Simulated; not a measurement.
The calculation used DFT PBE, scalar-relativistic, plane waves, PAW. All cells share a 420 eV cutoff and Γ-centred k meshes spaced at most about 0.3 Å⁻¹ (about 0.25 or finer for metals, 2π included). Cells run with spin keep no moment; the others have no spin polarisation.

These are static total energies at zero pressure.

Two forms of ScTi3N3 were relaxed alike.

A.

```xyz
7
Lattice="4.3519 0.0000 0.0000 0.0000 4.3519 0.0000 0.0000 0.0000 4.1898" Properties=species:S:1:pos:R:3 pbc="T T T"
Sc    0.0000    0.0000    0.0000
Ti    2.1760    2.1760    0.0000
Ti    0.0000    2.1760    2.0949
Ti    2.1760    0.0000    2.0949
N     0.0000    2.1760    0.0000
N     2.1760    0.0000    0.0000
N     2.1760    2.1760    2.0949
```

B.

```xyz
7
Lattice="3.0534 0.0000 0.0000 0.0000 3.0534 0.0000 0.0000 0.0000 8.5554" Properties=species:S:1:pos:R:3 pbc="T T T"
Sc    0.0000    0.0000    0.0000
Ti    1.5267    1.5267    6.4716
Ti    0.0000    0.0000    4.2777
Ti    1.5267    1.5267    2.0837
N     0.0000    0.0000    6.3145
N     1.5267    1.5267    0.0000
N     0.0000    0.0000    2.2409
```

Question: Which is lower in energy, and by how much?

Answer: B is lower, by 60 meV/atom. A has space group P4/mmm (No. 123), 11.3 Å³/atom and no gap on its mesh; B has space group P4/mmm (No. 123), 11.4 Å³/atom and no gap. Counting N atoms around Sc and Ti (those within 1.25 times the shortest such distance or 1.15 times the sum of covalent radii, 1.27 where that leaves under three; a slash parts the counts of unlike sites), A has Sc 4, Ti 4/6 and B has Sc 6, Ti 2/5. In A, Sc is surrounded by 4 N at 2.18 Å and 12 Ti at 3.02–3.08 Å; Ti on a site of symmetry 4/mmm is surrounded by 6 N at 2.09–2.18 Å, 8 Ti at 3.02 Å and 4 Sc at 3.08 Å; N on a site of symmetry mmm is surrounded by 4 Ti at 2.09–2.18 Å and 2 Sc at 2.18 Å; 2 more sites not described. In B, Sc has 6 N at 2.16–2.24 Å, 8 Ti at 3.00 Å and 4 Sc at 3.05 Å; Ti on a site of symmetry 4mm is surrounded by 5 N at 2.08–2.16 Å and 4 Sc at 3.00 Å; N on a site of symmetry 4mm has 1 Ti at 2.04 Å, 4 Ti at 2.16 Å and 1 Sc at 2.24 Å; 2 more sites not described. Both come from invented guesses.

Cells relaxed within their symmetry can be saddle points.
